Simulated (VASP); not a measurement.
**LaP in VASP: one cell, several levels of theory**

What does VASP give for LaP in the zincblende structure, under +5.7 % biaxial strain in the (111) plane, free along [111], the cell held fixed? Runs: PBE, r2SCAN. This is a trial cell built on a prototype, not taken from a measured structure, and it needn't be the compound's ground state.

The runs shown are made with VASP 6.6.1. PAW datasets, plane waves. Spin-unpolarised throughout. Whether this structure exists isn't addressed.

### 1 The cell

The cell comes from an earlier relaxation with r2SCAN in another program, then strained, with the atoms relaxed again.

Space group R3m (No. 160), trigonal; conventional cell a = 4.956 Å, c = 10.365 Å, 36.75 Å³ an atom. La has 4 P at 2.85–2.92 Å; P has 4 La at 2.85–2.92 Å.

Structure file:

Space group R3m:H (No. 160). a = 4.956 Å, b = 4.956 Å, c = 10.365 Å, α = 90.00°, β = 90.00°, γ = 120.00°
```
atom  site  symmetry       x       y       z
  La    3a        3m  0.3333  0.6667  0.6541
   P    3a        3m  0.3333  0.6667  0.9292
```

### 2 Single point with PBE

The input, INCAR:

```
ENCUT = 520.000000
SIGMA = 0.020000
EDIFF = 1.00e-07
GGA = PE
PREC = Accurate
IBRION = -1
ISIF = 2
ISMEAR = -1
NBANDS = 15
NELM = 120
NSW = 0
LASPH = .TRUE.
LCHARG = .FALSE.
LWAVE = .FALSE.
LREAL = .FALSE.
```

The input, KPOINTS:

```
KPOINTS created by Atomic Simulation Environment
0
Gamma
6 6 6
0 0 0
```

The input, KPOINTS_OPT:

```
special points
6
Reciprocal
0.0000000000 0.0000000000 0.0000000000 1
-0.5000000000 -0.5000000000 0.0000000000 1
-0.3750000000 -0.3750000000 0.2500000000 1
-0.3750000000 0.0000000000 0.3750000000 1
0.0000000000 0.0000000000 0.5000000000 1
-0.5000000000 -0.2500000000 0.2500000000 1
```

The input, POSCAR:

```
La P
 1.0000000000000000
    -0.3416343606000000    3.1628149517000002    3.1628149517000002
     3.1628149517000002   -0.3416343606000000    3.1628149517000002
     3.1628149517000002    3.1628149517000002   -0.3416343606000000
 La  P
   1   1
Cartesian
 -0.0750262567802525 -0.0750262567802525 -0.0750262567802525
  1.5710251424802524  1.5710251424802524  1.5710251424802524
```

Potentials: the recommended PBE PAW datasets, 16 valence electrons in the neutral cell.

The run is started by

```console
$ mpirun -np 1 vasp_std
```

Printed to the terminal (iteration lines stand in OSZICAR):

```text
POSCAR found type information on POSCAR LaP
 POSCAR found :  2 types and       2 ions
 LDA part: xc-table for (Slater+PW92), standard interpolation
 POSCAR, INCAR and KPOINTS ok, starting setup
 FFT: planning ... GRIDC
 FFT: planning ... GRID_SOFT
 FFT: planning ... GRID
 WAVECAR not read
 entering main loop
 Start KPOINTS_OPT (optional k-point list driver)
k-point batch [1-6\6]
```

OSZICAR:

```text
N       E                     dE             d eps       ncg     rms          rms(c)
DAV:   1     0.136255247575E+03    0.13626E+03   -0.55679E+03   968   0.125E+03
DAV:   2     0.345002400913E+01   -0.13281E+03   -0.12124E+03  1199   0.187E+02
DAV:   3    -0.126443793507E+02   -0.16094E+02   -0.15740E+02  1333   0.104E+02
DAV:   4    -0.133403990767E+02   -0.69602E+00   -0.69179E+00  1798   0.173E+01
DAV:   5    -0.133695153998E+02   -0.29116E-01   -0.29105E-01  1307   0.351E+00    0.460E+00
DAV:   6    -0.124987821291E+02    0.87073E+00   -0.31799E+00  1642   0.735E+00    0.307E+00
DAV:   7    -0.124537730968E+02    0.45009E-01   -0.28609E-01  1705   0.302E+00    0.155E+00
DAV:   8    -0.124644642630E+02   -0.10691E-01   -0.70185E-02  1672   0.252E+00    0.389E-01
DAV:   9    -0.124664620381E+02   -0.19978E-02   -0.11230E-02  1844   0.949E-01    0.227E-01
DAV:  10    -0.124670866743E+02   -0.62464E-03   -0.13565E-03  1642   0.370E-01    0.963E-02
DAV:  11    -0.124672681480E+02   -0.18147E-03   -0.82779E-04  1802   0.232E-01    0.341E-02
DAV:  12    -0.124672774656E+02   -0.93176E-05   -0.24213E-04  1848   0.117E-01    0.104E-02
DAV:  13    -0.124672829236E+02   -0.54580E-05   -0.21252E-05  1494   0.393E-02    0.233E-03
DAV:  14    -0.124672833151E+02   -0.39153E-06   -0.16022E-06  1406   0.793E-03    0.912E-04
DAV:  15    -0.124672834237E+02   -0.10860E-06   -0.39659E-07  1599   0.503E-03    0.340E-04
DAV:  16    -0.124672834140E+02    0.97550E-08   -0.19348E-08   872   0.114E-03
   1 F= -.12467283E+02 E0= -.12467283E+02  d E =-.201860E-11
       N       E                     dE             ncg
DAV:   1     0.719855607023E+03   -0.22169E+04      180
DAV:   2    -0.592121209566E+02   -0.77907E+03      228
DAV:   3    -0.145691263515E+03   -0.86479E+02      233
DAV:   4    -0.150713728980E+03   -0.50225E+01      337
DAV:   5    -0.151006421189E+03   -0.29269E+00      245
DAV:   6    -0.151018575108E+03   -0.12154E-01      337
DAV:   7    -0.151018991522E+03   -0.41641E-03      266
DAV:   8    -0.151019037637E+03   -0.46115E-04      330
DAV:   9    -0.151019039572E+03   -0.19353E-05      252
DAV:  10    -0.151019039680E+03   -0.10765E-06      241
DAV:  11    -0.151019039688E+03   -0.79353E-08      195
```

The lines after F= are the extra pass for the points of KPOINTS_OPT, at fixed density; their E is not a total energy.

Parts of OUTCAR:

```text
k-points           NKPTS =     32   k-points in BZ     NKDIM =     32   number of bands    NBANDS=     15

   NELECT =      16.0000    total number of electrons

   dimension x,y,z NGX =    36 NGY =   36 NGZ =   36
   dimension x,y,z NGXF=    72 NGYF=   72 NGZF=   72

  energy-cutoff  :      520.00
  volume of cell :       73.49
      direct lattice vectors                 reciprocal lattice vectors
    -0.341634361  3.162814952  3.162814952    -0.134530217  0.150821321  0.150821321
     3.162814952 -0.341634361  3.162814952     0.150821321 -0.134530217  0.150821321
     3.162814952  3.162814952 -0.341634361     0.150821321  0.150821321 -0.134530217

 k-points in reciprocal lattice and weights: KPOINTS created by Atomic Simulation Env
   0.00000000  0.00000000  0.00000000       0.005
   0.16666667  0.00000000 -0.00000000       0.028
   0.33333333 -0.00000000 -0.00000000       0.028
   0.50000000 -0.00000000 -0.00000000       0.014
   0.16666667  0.16666667 -0.00000000       0.028
   0.33333333  0.16666667 -0.00000000       0.056
   0.50000000  0.16666667  0.00000000       0.056
  -0.33333333  0.16666667 -0.00000000       0.056
[... 24 more k-points ...]

 E-fermi :   4.1950

 k-point     1 :       0.0000    0.0000    0.0000
  band No.  band energies     occupation
      1     -28.2632      2.00000
      2     -11.9096      2.00000
      3     -11.9096      2.00000
      4     -11.9002      2.00000
      5      -4.6316      2.00000
      6       2.4287      2.00000
      7       2.4287      2.00000
      8       3.0353      2.00000
      9       5.4195      0.00000
     10       6.4080      0.00000
     11       6.4080      0.00000
     12       6.5273      0.00000
     13       6.5960      0.00000
     14       6.6018      0.00000
     15       6.6018      0.00000

 k-point     2 :       0.1667    0.0000   -0.0000
  band No.  band energies     occupation
      1     -28.2601      2.00000
      2     -11.9851      2.00000
      3     -11.9131      2.00000
      4     -11.9049      2.00000
      5      -4.4859      2.00000
      6       2.3074      2.00000
      7       2.5689      2.00000
      8       3.0548      2.00000
      9       5.7803      0.00000
     10       6.2308      0.00000
     11       6.3936      0.00000
     12       6.4730      0.00000
     13       6.5541      0.00000
     14       6.5626      0.00000
     15       6.6126      0.00000

 k-point     3 :       0.3333   -0.0000   -0.0000
  band No.  band energies     occupation
      1     -28.2537      2.00000
      2     -12.1273      2.00000
      3     -11.9200      2.00000
      4     -11.9161      2.00000
      5      -4.2092      2.00000
      6       2.2599      2.00000
      7       2.8629      2.00000
      8       3.1230      2.00000
      9       6.0306      0.00000
     10       6.0591      0.00000
     11       6.3668      0.00000
     12       6.4149      0.00000
     13       6.5486      0.00000
     14       6.5707      0.00000
     15       6.6191      0.00000

 k-point     4 :       0.5000   -0.0000   -0.0000
  band No.  band energies     occupation
      1     -28.2506      2.00000
      2     -12.1953      2.00000
      3     -11.9234      2.00000
      4     -11.9218      2.00000
      5      -4.0793      2.00000
      6       2.3603      2.00000
      7       3.0131      2.00000
      8       3.1252      2.00000
      9       6.0461      0.00000
     10       6.0594      0.00000
     11       6.2744      0.00000
     12       6.4215      0.00000
     13       6.5403      0.00000
     14       6.5786      0.00000
     15       6.6230      0.00000

 k-point     5 :       0.1667    0.1667   -0.0000
  band No.  band energies     occupation
      1     -28.2581      2.00000
      2     -11.9903      2.00000
      3     -11.9371      2.00000
      4     -11.9149      2.00000
      5      -4.4381      2.00000
      6       2.2179      2.00000
      7       2.6580      2.00000
      8       3.0434      2.00000
      9       5.8405      0.00000
     10       6.0432      0.00000
     11       6.4341      0.00000
     12       6.4738      0.00000
     13       6.5212      0.00000
     14       6.6067      0.00000
     15       6.6212      0.00000

[... the tables of k-points 6 to 32 left out ...]

  Total       -0.7542001     -0.7542001     -0.7542001      0.3271523      0.3271523      0.3271523
  in kB      -16.4424424    -16.4424424    -16.4424424      7.1323021      7.1323021      7.1323021
  external PRESSURE =     -16.4424424 kB  Pullay stress =       0.0000000 kB

 POSITION                                       TOTAL-FORCE (eV/Angst)
 -----------------------------------------------------------------------------------
      5.90897      5.90897      5.90897         0.003968      0.003968      0.003968
      1.57103      1.57103      1.57103        -0.003968     -0.003968     -0.003968
 -----------------------------------------------------------------------------------
    total drift:                                0.000713      0.000713      0.000713

  FREE ENERGIE OF THE ION-ELECTRON SYSTEM (eV)
  ---------------------------------------------------
  free  energy   TOTEN  =       -12.4672834140 eV

  energy  without entropy=      -12.4672834140  energy(sigma->0) =      -12.46728341
```

Run time: 21 s. Hardware: 1 MPI rank of Intel Xeon 6975P-C, shared host; peak memory 0.23 GiB.

The levels at the points of KPOINTS_OPT are read from vasprun.xml.

Levels at the named points, in eV from the top of band v (v: the last filled band by count, c: the next):

| point | v−1 | v | c | c+1 |
| --- | --- | --- | --- | --- |
| Γ | -1.32 | -0.71 | 1.68 | 2.66 |
| X | -0.18 | -0.18 | 1.67 | 2.53 |
| U | -0.42 | -0.41 | 1.63 | 2.51 |
| K | -0.64 | -0.10 | 1.47 | 2.49 |
| L | -0.73 | -0.62 | 2.30 | 2.31 |
| W | -1.01 | 0.00 | 1.46 | 2.42 |

PBE gives a direct gap of 1.46 eV at W. Pressure: -1.64 GPa; the forces vanish within 0.01 eV/Å.

### 3 r2SCAN at this geometry

The input, INCAR:

```
ENCUT = 520.000000
SIGMA = 0.010000
EDIFF = 1.00e-07
ALGO = Normal
METAGGA = R2SCAN
PREC = Accurate
IBRION = -1
ISIF = 2
ISMEAR = 0
NBANDS = 15
NELM = 120
NSW = 0
LASPH = .TRUE.
LCHARG = .TRUE.
LELF = .TRUE.
LWAVE = .FALSE.
LREAL = .FALSE.
```

KPOINTS is that of step 2.

KPOINTS_OPT is that of step 2.

POSCAR is that of step 2.

The run is started by

```console
$ mpirun -np 1 vasp_std
```

Standard output, without the iteration lines:

```text
POSCAR found type information on POSCAR LaP
 POSCAR found :  2 types and       2 ions
 -----------------------------------------------------------------------------
|                                                                             |
|                                                                             |
|     You enforced a specific xc type in the INCAR file but a different       |
|     I HOPE YOU KNOW WHAT YOU ARE DOING!                                     |
|                                                                             |
 -----------------------------------------------------------------------------

 LDA part: xc-table for (None), standard interpolation
 POSCAR, INCAR and KPOINTS ok, starting setup
 FFT: planning ... GRIDC
 FFT: planning ... GRID_SOFT
 FFT: planning ... GRID
 WAVECAR not read
 entering main loop
 Start KPOINTS_OPT (optional k-point list driver)
k-point batch [1-6\6]
```

OSZICAR, shortened:

```text
N       E                     dE             d eps       ncg     rms          rms(c)
DAV:   1     0.108640743707E+03    0.10864E+03   -0.57333E+03   968   0.128E+03
DAV:   2    -0.296602789855E+02   -0.13830E+03   -0.12699E+03  1215   0.195E+02
DAV:   3    -0.454562104034E+02   -0.15796E+02   -0.15475E+02  1374   0.107E+02
DAV:   4    -0.462211674689E+02   -0.76496E+00   -0.76211E+00  1844   0.186E+01
DAV:   5    -0.462429958791E+02   -0.21828E-01   -0.21821E-01  1295   0.310E+00    0.504E+00
DAV:   6    -0.412741885191E+02    0.49688E+01   -0.25390E+00  1591   0.925E+00    0.368E+00
DAV:   7    -0.413090775619E+02   -0.34889E-01   -0.10188E+00  1672   0.500E+00    0.196E+00
DAV:   8    -0.413358864742E+02   -0.26809E-01   -0.26751E-01  1752   0.381E+00    0.571E-01
DAV:   9    -0.413278084540E+02    0.80780E-02   -0.59297E-02  1593   0.136E+00    0.285E-01
DAV:  10    -0.413282058501E+02   -0.39740E-03   -0.13835E-02  1912   0.917E-01    0.111E-01
[... 7 lines left out ...]
   1 F= -.41328322E+02 E0= -.41328322E+02  d E =-.289736E-72
[... 1 lines left out ...]
DAV:   1     0.719778450040E+03   -0.22170E+04      180
DAV:   2    -0.107403017506E+03   -0.82718E+03      228
DAV:   3    -0.196427467430E+03   -0.89024E+02      240
DAV:   4    -0.201249452736E+03   -0.48220E+01      329
DAV:   5    -0.201550542983E+03   -0.30109E+00      246
DAV:   6    -0.201566534341E+03   -0.15991E-01      344
DAV:   7    -0.201567021590E+03   -0.48725E-03      252
DAV:   8    -0.201567069715E+03   -0.48126E-04      344
DAV:   9    -0.201567072375E+03   -0.26598E-05      238
DAV:  10    -0.201567072532E+03   -0.15653E-06      272
DAV:  11    -0.201567072539E+03   -0.69551E-08      202
```

Parts of OUTCAR:

```text
k-points           NKPTS =     32   k-points in BZ     NKDIM =     32   number of bands    NBANDS=     15

   NELECT =      16.0000    total number of electrons

   dimension x,y,z NGX =    36 NGY =   36 NGZ =   36
   dimension x,y,z NGXF=    72 NGYF=   72 NGZF=   72

  energy-cutoff  :      520.00
  volume of cell :       73.49
      direct lattice vectors                 reciprocal lattice vectors
    -0.341634361  3.162814952  3.162814952    -0.134530217  0.150821321  0.150821321
     3.162814952 -0.341634361  3.162814952     0.150821321 -0.134530217  0.150821321
     3.162814952  3.162814952 -0.341634361     0.150821321  0.150821321 -0.134530217

 k-points in reciprocal lattice and weights: KPOINTS created by Atomic Simulation Env
   0.00000000  0.00000000  0.00000000       0.005
   0.16666667  0.00000000 -0.00000000       0.028
   0.33333333 -0.00000000 -0.00000000       0.028
   0.50000000 -0.00000000 -0.00000000       0.014
   0.16666667  0.16666667 -0.00000000       0.028
   0.33333333  0.16666667 -0.00000000       0.056
   0.50000000  0.16666667  0.00000000       0.056
  -0.33333333  0.16666667 -0.00000000       0.056
[... 24 more k-points ...]

 E-fermi :   3.7148

 k-point     1 :       0.0000    0.0000    0.0000
  band No.  band energies     occupation
      1     -29.4215      2.00000
      2     -12.6240      2.00000
      3     -12.6224      2.00000
      4     -12.6224      2.00000
      5      -5.1211      2.00000
      6       2.2570      2.00000
      7       2.2570      2.00000
      8       2.8812      2.00000
      9       5.6966      0.00000
     10       6.7813      0.00000
     11       6.7813      0.00000
     12       6.9006      0.00000
     13       6.9273      0.00000
     14       6.9273      0.00000
     15       7.0083      0.00000

 k-point     2 :       0.1667    0.0000   -0.0000
  band No.  band energies     occupation
      1     -29.4180      2.00000
      2     -12.7066      2.00000
      3     -12.6264      2.00000
      4     -12.6253      2.00000
      5      -4.9695      2.00000
      6       2.1507      2.00000
      7       2.4049      2.00000
      8       2.9086      2.00000
      9       6.0651      0.00000
     10       6.4954      0.00000
     11       6.7391      0.00000
     12       6.8092      0.00000
     13       6.9362      0.00000
     14       6.9569      0.00000
     15       7.0158      0.00000

 k-point     3 :       0.3333   -0.0000   -0.0000
  band No.  band energies     occupation
      1     -29.4109      2.00000
      2     -12.8579      2.00000
      3     -12.6375      2.00000
      4     -12.6343      2.00000
      5      -4.6815      2.00000
      6       2.1215      2.00000
      7       2.7169      2.00000
      8       2.9796      2.00000
      9       6.2625      0.00000
     10       6.3540      0.00000
     11       6.7320      0.00000
     12       6.7649      0.00000
     13       6.9425      0.00000
     14       6.9613      0.00000
     15       7.0253      0.00000

 k-point     4 :       0.5000   -0.0000   -0.0000
  band No.  band energies     occupation
      1     -29.4074      2.00000
      2     -12.9303      2.00000
      3     -12.6436      2.00000
      4     -12.6382      2.00000
      5      -4.5461      2.00000
      6       2.2291      2.00000
      7       2.8784      2.00000
      8       2.9791      2.00000
      9       6.2988      0.00000
     10       6.3246      0.00000
     11       6.6234      0.00000
     12       6.7964      0.00000
     13       6.9134      0.00000
     14       6.9742      0.00000
     15       7.0313      0.00000

 k-point     5 :       0.1667    0.1667   -0.0000
  band No.  band energies     occupation
      1     -29.4158      2.00000
      2     -12.7151      2.00000
      3     -12.6514      2.00000
      4     -12.6331      2.00000
      5      -4.9204      2.00000
      6       2.0638      2.00000
      7       2.4948      2.00000
      8       2.9004      2.00000
      9       6.0683      0.00000
     10       6.3201      0.00000
     11       6.7936      0.00000
     12       6.8485      0.00000
     13       6.9041      0.00000
     14       7.0018      0.00000
     15       7.0135      0.00000

[... the tables of k-points 6 to 32 left out ...]

  Total       -0.7418509     -0.7418509     -0.7418509      0.3412298      0.3412298      0.3412298
  in kB      -16.1732156    -16.1732156    -16.1732156      7.4392085      7.4392085      7.4392085
  external PRESSURE =     -16.1732156 kB  Pullay stress =       0.0000000 kB

 POSITION                                       TOTAL-FORCE (eV/Angst)
 -----------------------------------------------------------------------------------
      5.90897      5.90897      5.90897         0.001724      0.001724      0.001724
      1.57103      1.57103      1.57103        -0.001724     -0.001724     -0.001724
 -----------------------------------------------------------------------------------
    total drift:                                0.000383      0.000383      0.000383

  FREE ENERGIE OF THE ION-ELECTRON SYSTEM (eV)
  ---------------------------------------------------
  free  energy   TOTEN  =       -41.3283215122 eV

  energy  without entropy=      -41.3283215122  energy(sigma->0) =      -41.32832151
```

Run time: 79 s. Hardware: 1 MPI rank of Intel Xeon 6975P-C, shared host; peak memory 0.24 GiB.

The levels at the points of KPOINTS_OPT are read from vasprun.xml.

Levels at the named points, in eV from the top of band v (v: the last filled band by count, c: the next):

| point | v−1 | v | c | c+1 |
| --- | --- | --- | --- | --- |
| Γ | -1.36 | -0.74 | 2.08 | 3.16 |
| X | -0.19 | -0.18 | 1.91 | 2.98 |
| U | -0.43 | -0.41 | 1.88 | 2.96 |
| K | -0.66 | -0.10 | 1.71 | 2.90 |
| L | -0.74 | -0.64 | 2.68 | 2.70 |
| W | -1.01 | 0.00 | 1.69 | 2.79 |

r2SCAN gives a direct gap of 1.69 eV at W. The pressure is -1.62 GPa; the forces vanish within 0.01 eV/Å.

Axes a, b and c in the maps are those of this run's conventional cell (a, b, c = 4.956, 4.956, 10.365 Å).

Density in a lattice plane of the grid's cell (edges 4.96 and 10.36 Å, at 0.333 of the third edge), which holds La and P.

Values in e/Å³, 12 rows by 6 columns:
```
 0.12  0.24  0.12  0.03  0.01  0.03
 0.05  0.09  0.05  0.02  0.01  0.02
 0.04  0.04  0.04  0.06  0.08  0.06
 0.10  0.12  0.11  0.36  0.63  0.36
 0.12  0.06  0.12  0.62 -0.15  0.60
 0.05  0.02  0.05  0.25  0.52  0.25
 0.04  0.03  0.04  0.25  0.84  0.25
 0.11  0.10  0.11  1.31  0.12  1.28
 0.12  0.15  0.12  0.52  1.64  0.54
 0.05  0.07  0.05  0.04  0.07  0.04
 0.04  0.06  0.04  0.02  0.01  0.02
 0.11  0.23  0.11  0.02  0.01  0.02
```
Columns run along the first of these edges and rows up along the second, over one cell in 6 and 12 even steps from the bottom left corner. Atoms in the plane (fractional): La at (0.67, 0.32), P at (0.67, 0.60).

ELF in the same plane.

Values, 12 rows by 6 columns:
```
0.33 0.42 0.34 0.12 0.02 0.11
0.35 0.53 0.35 0.05 0.03 0.05
0.03 0.04 0.04 0.39 0.61 0.39
0.13 0.24 0.17 0.84 0.80 0.84
0.33 0.05 0.34 0.83 0.20 0.83
0.36 0.03 0.36 0.77 0.82 0.77
0.04 0.19 0.04 0.29 0.66 0.29
0.15 0.70 0.15 0.87 0.34 0.86
0.34 0.74 0.33 0.65 0.90 0.63
0.35 0.49 0.35 0.04 0.18 0.04
0.04 0.04 0.04 0.03 0.02 0.03
0.15 0.23 0.15 0.07 0.03 0.07
```
Columns run along the first of these edges and rows up along the second, over one cell in 6 and 12 even steps from the bottom left corner. Atoms in the plane (fractional): La at (0.67, 0.32), P at (0.67, 0.60).

Both are smooth fields of the valence electrons: close to the nuclei they are not physical.

Maxima of ELF outside the ion cores: 0.86 in the shell around P, 0.9 Å from P.

### 4 What came out

```
 level  gap (eV)  pressure (GPa)
   PBE      1.46           -1.64
r2SCAN      1.69           -1.62
```

What this shows: The gap spans 1.46 eV (PBE) to 1.69 eV (r2SCAN). Spin-orbit coupling is left out, though the cell holds La (Z = 57); in an element this heavy it can shift bands and gaps by tenths of an eV.
